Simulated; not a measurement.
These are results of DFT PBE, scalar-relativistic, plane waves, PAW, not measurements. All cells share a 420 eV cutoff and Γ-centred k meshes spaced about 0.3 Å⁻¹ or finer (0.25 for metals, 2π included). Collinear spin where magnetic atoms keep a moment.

All energies are static (0 K, no zero-point motion).

Two relaxed structures of Yb4ScTl:

A. (ferromagnetic moments up to 0.4 μB)

Space group P-3m1 (No. 164). a = 3.618 Å, b = 3.618 Å, c = 16.712 Å, α = 90.00°, β = 90.00°, γ = 120.00°
```
atom  site  symmetry       x       y       z
  Yb    2d       3m. 0.3333  0.6667  0.8373
  Yb    2d       3m. 0.3333  0.6667  0.3474
  Sc    1a      -3m. 0.0000  0.0000  0.0000
  Tl    1b      -3m. 0.0000  0.0000  0.5000
```

B. (ferromagnetic moments up to 0.4 μB)

Space group P-6m2 (No. 187). a = 3.611 Å, b = 3.611 Å, c = 16.832 Å, α = 90.00°, β = 90.00°, γ = 120.00°
```json
{"atom": "Yb", "site": "2h", "symmetry": "3m.", "x": "0.3333", "y": "0.6667", "z": "0.6623"}
{"atom": "Yb", "site": "2g", "symmetry": "3m.", "x": "0.0000", "y": "0.0000", "z": "0.8471"}
{"atom": "Sc", "site": "1f", "symmetry": "-6m2", "x": "0.6667", "y": "0.3333", "z": "0.5000"}
{"atom": "Tl", "site": "1e", "symmetry": "-6m2", "x": "0.6667", "y": "0.3333", "z": "0.0000"}
```

**Question.** Which form is favoured at zero pressure, and by what margin per atom?

**Answer.** A is lower, by 15 meV/atom. A has space group P-3m1 (No. 164), 31.6 Å³/atom and no gap on its mesh; B has space group P-6m2 (No. 187), 31.7 Å³/atom and no gap. In A, around Yb on its first site lie 3 Sc at 3.43 Å and 9 Yb at 3.62–3.73 Å; Sc is surrounded by 6 Yb at 3.43 Å and 6 Sc at 3.62 Å; around Tl lie 6 Yb at 3.30 Å and 6 Tl at 3.62 Å; 1 more site not described. In B, Yb on its first site is surrounded by 3 Sc at 3.44 Å and 9 Yb at 3.61–3.74 Å; Sc has 6 Yb at 3.44 Å and 6 Sc at 3.61 Å; Tl has 6 Yb at 3.31 Å and 6 Tl at 3.61 Å; 1 more site not described. Both come from trial cells of a structure search.

For metals, differences of a few meV/atom aren't resolved. Spin–orbit coupling, which can matter for Tl, is left out. The 4f shell of Yb is treated without a Hubbard U. Another magnetic order may lie lower. Cells relaxed within their symmetry can be saddle points.

Cost: of two of the runs behind this (PBE cell relaxation; inputs of 6 atoms), the shorter took 9.3 min of wall time and the longer 18 min, on one thread of Arm Neoverse V1. Launch command: `dft run input.yaml --threads 1 --pin off --max-ram 2560MiB --backend cpu --events-out ev --progress --plain --runs-dir out`. The hosts were shared, so the times are rough. The program was a development build.
